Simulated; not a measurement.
Computed with an electronic-structure code, DFT PBE, scalar-relativistic, plane waves, PAW. All cells share a 420 eV cutoff and Γ-centred k meshes spaced at most about 0.3 Å⁻¹ (about 0.25 or finer for metals, 2π included). No spin polarisation.

Temperature and zero-point effects are left out.

Task: Order these relaxed structures of Ti₃AlN₄ by energy, lowest first, with the energy over the lowest of them.
A.

Space group P-43m (No. 215). a = 4.557 Å, b = 4.557 Å, c = 4.557 Å, α = 90.00°, β = 90.00°, γ = 90.00°
```json
{"atom": "Ti", "site": "3d", "symmetry": "-42.m", "x": "0.5000", "y": "0.0000", "z": "0.0000"}
{"atom": "Al", "site": "1b", "symmetry": "-43m", "x": "0.5000", "y": "0.5000", "z": "0.5000"}
{"atom": "N", "site": "4e", "symmetry": ".3m", "x": "0.7439", "y": "0.2561", "z": "0.7439"}
```

B.

Space group I4/mmm (No. 139). a = 4.212 Å, b = 4.212 Å, c = 8.441 Å, α = 90.00°, β = 90.00°, γ = 90.00°
```json
{"atom": "Ti", "site": "4d", "symmetry": "-4m2", "x": "0.5000", "y": "0.0000", "z": "0.2500"}
{"atom": "Ti", "site": "2a", "symmetry": "4/mmm", "x": "0.0000", "y": "0.0000", "z": "0.0000"}
{"atom": "Al", "site": "2b", "symmetry": "4/mmm", "x": "0.5000", "y": "0.5000", "z": "0.0000"}
{"atom": "N", "site": "4c", "symmetry": "mmm.", "x": "0.5000", "y": "0.0000", "z": "0.0000"}
{"atom": "N", "site": "4e", "symmetry": "4mm", "x": "0.5000", "y": "0.5000", "z": "0.2355"}
```

C.

Space group P4/mmm (No. 123). a = 2.974 Å, b = 2.974 Å, c = 8.463 Å, α = 90.00°, β = 90.00°, γ = 90.00°
```tsv
atom	site	symmetry	x	y	z
Ti	1a	4/mmm	0.0000	0.0000	0.0000
Ti	2h	4mm	0.5000	0.5000	0.2427
Al	1b	4/mmm	0.0000	0.0000	0.5000
N	2g	4mm	0.0000	0.0000	0.2596
N	1d	4/mmm	0.5000	0.5000	0.5000
N	1c	4/mmm	0.5000	0.5000	0.0000
```

Result: C (0 meV/atom), B (25 meV/atom), A (271 meV/atom). Counting N atoms around Al and Ti (those within 1.25 times the shortest such distance or 1.15 times the sum of covalent radii): C has Ti 6, Al 6; B has Ti 6, Al 6; A has Ti 4, Al 4. All come from invented guesses.

The k mesh leaves some 4 meV/atom of noise in the energy of each metallic cell. Cells relaxed within their symmetry can be saddle points. Some types were kept out of the candidates beforehand, so the set may lack a known form.
